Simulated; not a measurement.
# Relaxing germanium (fcc)

Theory: DFT, LDA (PW92), plane waves (420 eV) with PAW, scalar-relativistic. (PAW data from PBE, frozen cores regenerated.)

k-point mesh 13×13×13, Fermi-Dirac smearing 0.1 eV, no spin polarisation. Cell and atoms relax.

Starting structure:

```yaml
crystal:
  lattice:
    - [0.0, 2.1267354152, 2.1267354152]
    - [2.1267354152, 0.0, 2.1267354152]
    - [2.1267354152, 2.1267354152, 0.0]
  atoms:
    - { symbol: Ge, position: [0.0, 0.0, 0.0] }
hamiltonian:
  xc: lda
  pseudopotentials:
    kind: paw
    paw:
      Ge: "pseudopotentials/Ge.paw"
basis:
  ecutwfc: 420
  fft_grid_basis: typed
kpoints:
  mp_grid: { grid: [13, 13, 13], shift: [0, 0, 0] }
magnetization:
  spin_polarized: false
scf:
  occupations: { method: fermi_dirac, width: 0.1 }
relax:
  max_steps: 60
  f_tol: 0.01
  cell: {}
```

Task: What cell does the relaxation end in?

Result: Fm-3m with a = 4.169 Å; 18.11 Å³ per atom against 19.24 at the start (-5.9 %).

Task: How much energy does the relaxation gain?

Result: 14.5 meV per atom.

Cost: the run behind this needed 1.6 s of wall time on 2 threads (processor not recorded). The program was a development build.
